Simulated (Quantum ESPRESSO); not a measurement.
Runs of Quantum ESPRESSO 7.5 on CuF2. The structure is monoclinic, space group C2/m (No. 12). Conventional cell: a = 5.188 Å, b = 3.180 Å, c = 3.658 Å, α = 90.00°, β = 90.04°, γ = 90.00°. Cu (site symmetry 2/m) is surrounded by 6 F at 1.93 to 2.14 Å. Around F (site symmetry m) lie 3 Cu at 1.93 to 2.14 Å. The cell comes from a database or a generator and needn't be the stable form of this composition.

```tsv
level	form of the LDA correlation	gap on the mesh (eV)	pressure (GPa)	moment (μB)	largest force (eV/Å)
RPBE+U	-	0.94	15.8	1.00	1.56
revPBE+U	-	(b)	(c)	1.00	1.57
PBEsol+U	-	0.69	2.7	1.00	1.70
PW91+U	-	0.86	8.9	1.00	1.62
LDA+U	PZ81	0.41	-4.2	1.00	(a)
```

Alike in all rows: task single point; potentials or basis unnamed-code NC SR PBE; spin collinear, ferromagnetic start; Cu d U = 3 eV; cell as given; k mesh 7 × 7 × 5; cutoff (eV) 1320; smearing gaussian 0.05 eV.

Problem. Fill in the values left out.

Solution. (a) 1.80; (b) 0.92; (c) 14.2.

Caveats: the potentials were made for another functional, which shifts forces and pressure; an odd mesh through Γ misses points on the zone boundary, where band edges often lie; a cell with one magnetic atom can't hold antiferromagnetic order, which such compounds often take.

Runs at the PBE level aren't shown here.

Wall time of the runs with 3 atoms in the input: PBEsol+U single point, 2.8 min; revPBE+U single point, 2.8 min; RPBE+U single point, 2.8 min; LDA+U single point, 2.8 min; PW91+U single point, 3.1 min. They ran on 2 MPI ranks of Arm Neoverse N1. Each time covers all that its run computed. The hosts were shared with other jobs.
